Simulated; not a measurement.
The elements of this relaxed trial crystal are hidden behind letters.

```
lattice vectors (Å)
   4.2232    0.0000    0.0000
   0.0000    4.2232    0.0000
   0.0000    0.0000    3.6567
fractional positions
X 0.5000 0.5000 0.5000
Z 0.0000 0.0000 0.0000
Q 0.5000 0.0000 0.0000
Q 0.0000 0.5000 0.0000
```

Computed with DFT PBE, scalar-relativistic, plane waves, PAW. Settings of the last relaxation (4-atom cell): 420 eV, 8×8×10 k points, Gaussian smearing of 0.10 eV, no spin polarisation.

| Item | Value |
| --- | --- |
| Space group | P4/mmm (No. 123) |
| Conventional cell | a = 4.223 Å, c = 3.657 Å |
| Volume per atom | 16.30 Å³ |
| Density | 5.37 g/cm³ |
| Energy over the elements | −2.66 eV/atom |
| Gap on the 8×8×10 mesh of the 4-atom cell | 0 eV (the bands overlap slightly) |

Energies are uncorrected and count from the elements' standard states at the same level.

Q: X is an s-block element of period 5, Z is a d-block element of period 5 and Q is a p-block element of period 2. Which elements are they?

A: X = Sr, Z = Zr, Q = O, so the formula is SrZrO2. Density times volume gives a mean mass of 5.37 × 16.30/1.6605 = 52.7 u per atom, and this set has 52.7 u. Around Sr lie 8 O at 2.79 Å and 8 Zr at 3.50 Å; around Zr lie 4 O at 2.11 Å and 8 Sr at 3.50 Å; O is surrounded by 2 Zr at 2.11 Å and 4 Sr at 2.79 Å. Other sets within the hints have nearly the same mass, so mass alone doesn't settle it; this one was computed.

The zero gap may come from the functional, which often closes small gaps, or the cell may be a true semimetal. A later test with randomly moved atoms came back to the same energy, though modes that don't fit the test's cell weren't probed.

Wall-clock times with 4 atoms in the input, where recorded: PBE single point, 21 s; PBE cell relaxation (3 runs), 65 s to 5.3 min each. They ran on one thread of Intel Xeon at 2.5 GHz (Skylake/Cascade Lake). Launch command: `dft run input.yaml --threads 1 --pin off --max-ram 2560MiB --backend cpu --events-out ev --progress --plain --runs-dir out`. The times give a sense of scale, and aren't a controlled comparison. The hosts were shared with other jobs. The program was a development build.
